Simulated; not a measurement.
Method: DFT PBE, scalar-relativistic, plane waves, PAW. Settings: cutoff 420 eV, Γ-centred meshes spaced at most about 0.3 Å⁻¹, and about 0.25 Å⁻¹ or finer for metals (2π included), Gaussian smearing. No spin polarisation.

Each guess is relaxed in cell and atoms at zero pressure, on a coarse mesh first where it starts far from rest and then on a converged one. The steps can't lower the symmetry of the start, but it can rise. Energies are static (0 K, no zero-point motion).

Two unrelaxed guesses for SiPbS₃:

A.

Space group Cmmm (No. 65). a = 6.609 Å, b = 6.627 Å, c = 4.683 Å, α = 90.00°, β = 90.00°, γ = 90.00°
```json
{"atom": "Si", "site": "2a", "symmetry": "mmm", "x": "0.0000", "y": "0.0000", "z": "0.0000"}
{"atom": "Pb", "site": "2c", "symmetry": "mmm", "x": "0.5000", "y": "0.0000", "z": "0.5000"}
{"atom": "S", "site": "2d", "symmetry": "mmm", "x": "0.0000", "y": "0.0000", "z": "0.5000"}
{"atom": "S", "site": "4e", "symmetry": "..2/m", "x": "0.2500", "y": "0.7500", "z": "0.0000"}
```

B.

Space group Cmmm (No. 65). a = 3.798 Å, b = 8.882 Å, c = 7.676 Å, α = 90.00°, β = 90.00°, γ = 90.00°
```
atom  site  symmetry       x       y       z
  Si    2c       mmm  0.5000  0.0000  0.5000
  Pb    2a       mmm  0.0000  0.0000  0.0000
   S    4k       mm2  0.0000  0.0000  0.7335
   S    2d       mmm  0.0000  0.0000  0.5000
```

Task: Which guess leads to the lower structure, and by how much?

Result: A ends lower, by 0.71 eV/atom. A: Cmmm at 20.5 Å³/atom → Pm-3m (cubic perovskite type) at 20.1 Å³/atom; B: Cmmm at 25.9 Å³/atom → P4/mmm at 24.8 Å³/atom. Counting S atoms around Pb and Si (those within 1.25 times the shortest such distance or 1.15 times the sum of covalent radii, 1.27 where that leaves under three; the shortest distance is added where it exceeds 1.18 times the sum of covalent radii), the end of A has Si 6, Pb 12 from 3.3 Å and the end of B has Si 4, Pb 2. The end of B holds S–S units of three or more atoms (shortest 2.23 Å); in the end of A the shortest S–S distance is 3.29 Å. End of A. Conventional cell: a = 4.651 Å. Around Si lie 6 S at 2.33 Å; Pb has 12 S at 3.29 Å; S has 2 Si at 2.33 Å, 4 Pb at 3.29 Å and 8 S at 3.29 Å. End of B. Conventional cell: a = 3.517 Å, c = 10.031 Å. Si has 4 S at 2.49 Å; Pb is surrounded by 2 S at 2.78 Å and 4 Pb at 3.52 Å; around S on a site of symmetry 4mm lie 1 S at 2.23 Å and 1 Pb at 2.78 Å; 1 more site not described.

Ends held by symmetry can be saddle points. Neither end is the lowest form computed: that has space group Pm (No. 6) and lies 0.37 eV/atom below the better end. These runs have no spin–orbit coupling, which can matter for Pb. Some candidate types were left out of the draw beforehand, so a known form may be missing.
